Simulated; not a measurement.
Antifluorite Cu₂S was relaxed with 5 functionals, cell and atoms free, the symmetry of the start kept (meshes: PBE 8×8×8, r2SCAN 8×8×8, PBEsol 8×8×8, LDA 8×8×8, HSE06 6×6×6). (Calculated; spin-unpolarised; the phase may be known or hypothetical.)

The LDA result:
```
S Cu
1.0
     0.00000    2.70466    2.70466
     2.70466    0.00000    2.70466
     2.70466    2.70466    0.00000
S Cu
1 2
Direct
  0.00000 0.00000 0.00000
  0.25000 0.25000 0.25000
  0.75000 0.75000 0.75000
```

It is cubic, Fm-3m (No. 225); a = 5.409 Å in the conventional setting, 13.19 Å³ an atom. S is surrounded by 8 Cu at 2.34 Å; Cu is surrounded by 4 S at 2.34 Å.

**Question.** How does the cell change with r2SCAN?

**Answer.** a = 5.529 Å; the volume differs by +6.8 % from LDA's. Around S lie 8 Cu at 2.39 Å; around Cu lie 4 S at 2.39 Å.

**Question.** How does the cell change with PBE?

**Answer.** a = 5.577 Å; the volume differs by +9.6 % from LDA's. S is surrounded by 8 Cu at 2.41 Å; Cu is surrounded by 4 S at 2.41 Å.

**Question.** Held at the r2SCAN cell, what mean stress do LDA and PBE find, and does its sign point to their own minimum?

**Answer.** Yes. LDA -7.35 GPa, and its relaxed volume is -6.4 % from r2SCAN's; PBE +2.72 GPa, and its relaxed volume is +2.6 % from r2SCAN's. Compression counts positive, so a positive stress asks for a larger cell.

Wall time of the runs with 3 atoms in the input: LDA single point, 1.5 s; PBE band structure, 2.1 s; PBE relaxation, 4.4 s; LDA relaxation, 5.2 s; PBEsol relaxation, 5.2 s; r2SCAN relaxation, 11 s; HSE06 relaxation, 1.9 min. They ran on 2 threads of Arm Neoverse V1. The times give a sense of scale, and aren't a controlled comparison. The hosts were shared, so the times are rough. The program was a development build.
